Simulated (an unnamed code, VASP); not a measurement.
**CdSe: VASP beside the unnamed code**

Contents of INCAR:

```
PREC = Accurate ; ENCUT = 520
EDIFF = 1E-6 ; ISMEAR = 0
SIGMA = 0.02 ; LREAL = F
LASPH = T ; NELM = 100
ALGO = Fast ; ISIF = 2
LWAVE = F ; LCHARG = F
LDIPOL = T ; IDIPOL = 3
DIPOL = 0.5 0.5 0.500 ; GGA = PE
IVDW = 12 ; IBRION = 2
NSW = 60 ; EDIFFG = -0.01
```

Contents of KPOINTS:

```
Automatic mesh
0
Gamma
  9 9 1
```

File POSCAR:

```
CdSe
1.0
    4.3144164402      0.0000000000      0.0000000000
   -2.1572082201      3.8126471834      0.0000000000
    0.0000000000      0.0000000000     28.0000000000
Cd Se
1 1
Direct
    0.3333333333      0.6666666667      0.5061968857
    0.6666666667      0.3333333333      0.4938031143
```

Input for the unnamed code:

```yaml
crystal:
  lattice:
    - [4.3144164402, 0.0, 0.0]
    - [-2.1572082201, 3.8126471834, 0.0]
    - [0.0, 0.0, 28.0]
  atoms:
    - { symbol: Cd, position: [0.3333333333, 0.6666666667, 0.5061968857] }
    - { symbol: Se, position: [0.6666666667, 0.3333333333, 0.4938031143] }
  periodic: [true, true, false]
basis:
  ecutwfc: 420
kpoints:
  mp_grid: { grid: [9, 9, 1] }
  band_path:
    path:
      - [0, 0, 0]
      - [0.5, 0, 0]
      - [0.333333333333, 0.333333333333, 0]
      - [0, 0, 0]
    npoints: 8
hamiltonian:
  xc: pbe
  dispersion: d3bj
scf:
  occupations: { method: gaussian, width: 0.02 }
output:
  forces: true
  stress: true
  eigenvalues: true
relax:
  adjacent_minimum: "off"
  f_tol: 0.01
  max_steps: 40
```

Change from the starting cell: strain along x -0.020, atoms relaxed.

Alike in both runs: task relaxation of the atoms; functional PBE; dispersion D3(BJ); k mesh 9 × 9 × 1; occupations gaussian, width 0.02 eV; no spin polarisation.

|  | VASP | unnamed code |
| --- | --- | --- |
| version | VASP 6.6.1 | unnamed code |
| potentials or method | VASP PAW PBE potentials, release 64 (Cd, Se) | scalar-relativistic, plane waves, PAW |
| plane-wave cutoff (eV) | 520 | 420 |
| valence electrons in the cell | 18 | 36 |

The unnamed code gave:

```
gap on the k mesh at the Fermi level, each at its own relaxed structure (eV) : 1.30
energy change over the relaxation (meV/atom)                                 : -2
```

Q: What did VASP give for the same quantities?

A: gap on the k mesh at the Fermi level, each at its own relaxed structure (eV): 1.31; energy change over the relaxation (meV/atom): -3.

The two sets of potentials don't hold the same shells in valence. The unnamed code warned: «stress_scf_threshold_loose».
